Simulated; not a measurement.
The calculation used an electronic-structure code, DFT PBE, scalar-relativistic, plane waves, PAW. All cells share a 420 eV cutoff and Γ-centred k meshes spaced about 0.3 Å⁻¹ or finer (0.25 for metals, 2π included). No spin polarisation.

Structures of Si2Sn5, relaxed with PBE:

A. Space group P4mm (No. 99), tetragonal, a = 4.620 Å, c = 8.492 Å. Around Si on its first site lie 8 Sn at 2.89–3.01 Å; Si on its second site is surrounded by 4 Sn at 2.97 Å, 4 Sn at 3.33 Å and 4 Sn at 3.75 Å; Sn on a site of symmetry 2mm has 2 Si at 3.01 Å, 6 Sn at 3.26–3.27 Å, 1 Sn at 3.66 Å and 2 Si at 3.75 Å; Sn on a second site of symmetry 2mm is surrounded by 4 Si at 2.89–2.97 Å, 6 Sn at 3.27–3.43 Å and 1 Sn at 3.66 Å; 1 more site not described.

B. Space group P4mm (No. 99), tetragonal, a = 4.206 Å, c = 10.615 Å. Si has 3 Sn at 2.77–2.86 Å and 4 Si at 2.97 Å; around Sn on a site of symmetry 2mm lie 1 Si at 2.77 Å, 4 Sn at 2.97 Å and 1 Sn at 3.17 Å; Sn on a second site of symmetry 2mm is surrounded by 4 Sn at 2.97 Å, 1 Sn at 3.17 Å and 2 Sn at 3.45 Å; Sn on a site of symmetry 4mm is surrounded by 4 Si at 2.86 Å and 4 Sn at 3.45 Å.

C. Space group I4/mmm (No. 139), tetragonal, a = 7.988 Å, c = 5.513 Å. Si is surrounded by 2 Si at 2.76 Å, 4 Sn at 2.88 Å and 10 Sn at 3.98–3.99 Å; Sn on a site of symmetry m2m has 2 Si at 2.88 Å, 2 Sn at 2.96 Å, 3 Sn at 3.22–3.37 Å and 2 Sn at 3.58 Å; Sn on a site of symmetry 4/mmm is surrounded by 4 Sn at 3.37 Å, 8 Sn at 3.58 Å and 4 Si at 3.99 Å.

With PBE the energies per atom relative to A are: B +19 meV, C −20 meV.

Question: What do the differences become with r2SCAN (500 eV) at these PBE geometries?

Answer: Two of them come within 10 meV/atom on cells that aren't relaxed at this level, so their order isn't resolved.

```csv
cell,group,"coarse PBE screen (meV/atom, to 10)","PBE, fine mesh (meV/atom)",r2SCAN at the PBE cell (meV/atom),r2SCAN pressure (GPa),gap PBE (eV),gap r2SCAN (eV)
A,P4mm,0,0,0,-1.2,0.00,0.00
B,P4mm,-20,19,-42,-1.4,0.00,0.00
C,I4/mmm,-60,-20,-50,-1.4,0.00,0.00
```

Energies count from A, gaps are read on the mesh, and pressure is positive in compression.

Even the lowest cell shown lies +0.29 eV/atom against the elements' standard structures at this level. The k mesh leaves some 4 meV/atom of noise in the energy of each metallic cell. C has imaginary phonons (to 30i cm⁻¹ on its k mesh, which matters in a metal), so it may be a saddle point. Other cells relaxed within their symmetry can be saddle points.

Wall-clock times, where recorded: r2SCAN single point (3 runs, 7 atoms), 53 to 62 s each on one thread; PBE cell relaxation (3 runs, 7 atoms), 2.6 to 2.9 min each on one thread; PBE phonon run, 6.6 min on 3 threads. They ran on Intel Xeon Platinum 8259CL (Skylake/Cascade Lake). Launch command of the longest: `dft run input.yaml --threads 3 --pin off --max-ram 7680MiB --backend cpu --events-out ev --progress --plain --runs-dir out`. This isn't a like-for-like benchmark. The hosts were shared with other jobs. The program was a development build.
